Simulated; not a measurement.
Method: DFT PBE, scalar-relativistic, plane waves, PAW. All cells share a 420 eV cutoff and Γ-centred k meshes spaced at most about 0.3 Å⁻¹ (about 0.25 or finer for metals, 2π included). Spin is collinear in cells that carry moments; the others ran without spin or lost their moments.

Each guess is relaxed in cell and atoms at zero pressure, on a coarse mesh first where it starts far from rest and then on a converged one. The steps can't lower the symmetry of the start, but it can rise. Energies are static (0 K, no zero-point motion).

Two unrelaxed guesses for Na2ZrO2:

A.

```yaml
crystal:
  lattice:
    - [-1.99604, 1.99604, 4.76242]
    - [1.99604, -1.99604, 4.76242]
    - [1.99604, 1.99604, -4.76242]
  atoms:
    - { symbol: Na, position: [0.37500, 0.37500, 0.00000] }
    - { symbol: Na, position: [0.62500, 0.62500, 0.00000] }
    - { symbol: Zr, position: [0.00000, 0.00000, 0.00000] }
    - { symbol: O, position: [0.75000, 0.25000, 0.50000] }
    - { symbol: O, position: [0.25000, 0.75000, 0.50000] }
```

B.

```yaml
crystal:
  lattice:
    - [2.56262, 1.47953, 3.79955]
    - [-2.56262, 1.47953, 3.79955]
    - [0.00000, -2.95906, 3.79955]
  atoms:
    - { symbol: Na, position: [0.77938, 0.77938, 0.77938] }
    - { symbol: Na, position: [0.22062, 0.22062, 0.22062] }
    - { symbol: Zr, position: [0.50000, 0.50000, 0.50000] }
    - { symbol: O, position: [0.06380, 0.06380, 0.06380] }
    - { symbol: O, position: [0.93620, 0.93620, 0.93620] }
```

Question: Do they relax into the same structure? If not, which is lower?

Answer: No. B ends lower, by 1.30 eV/atom. A: I4/mmm at 15.2 Å³/atom → I4/mmm at 13.3 Å³/atom; B: R-3m at 17.3 Å³/atom → R-3m at 15.9 Å³/atom. Counting O atoms around Na and Zr (those within 1.25 times the shortest such distance or 1.15 times the sum of covalent radii, 1.27 where that leaves under three), the end of A has Na 4, Zr 8 and the end of B has Na 3, Zr 6. End of A. Conventional cell: a = 4.167 Å, c = 7.630 Å. Na has 4 O at 2.22 Å, 1 Na at 2.30 Å, 1 Zr at 2.67 Å and 4 Zr at 3.16 Å; Zr has 2 Na at 2.67 Å, 8 O at 2.82 Å and 8 Na at 3.16 Å; around O lie 4 Na at 2.22 Å and 4 Zr at 2.82 Å. End of B. Conventional cell: a = 3.208 Å, c = 26.711 Å. Na is surrounded by 3 O at 2.47 Å, 6 Na at 3.21 Å and 3 Zr at 3.43 Å; around Zr lie 6 O at 2.23 Å, 6 Zr at 3.21 Å and 6 Na at 3.43 Å; O has 3 Zr at 2.23 Å and 3 Na at 2.47 Å.

Ends held by symmetry can be saddle points. Neither end is the lowest form computed: that has space group P-3m1 (No. 164) and lies 0 meV/atom below the better end. Another magnetic order may lie lower. Some structure types and database cells were kept out of the candidates from the start, so a known form may be missing.
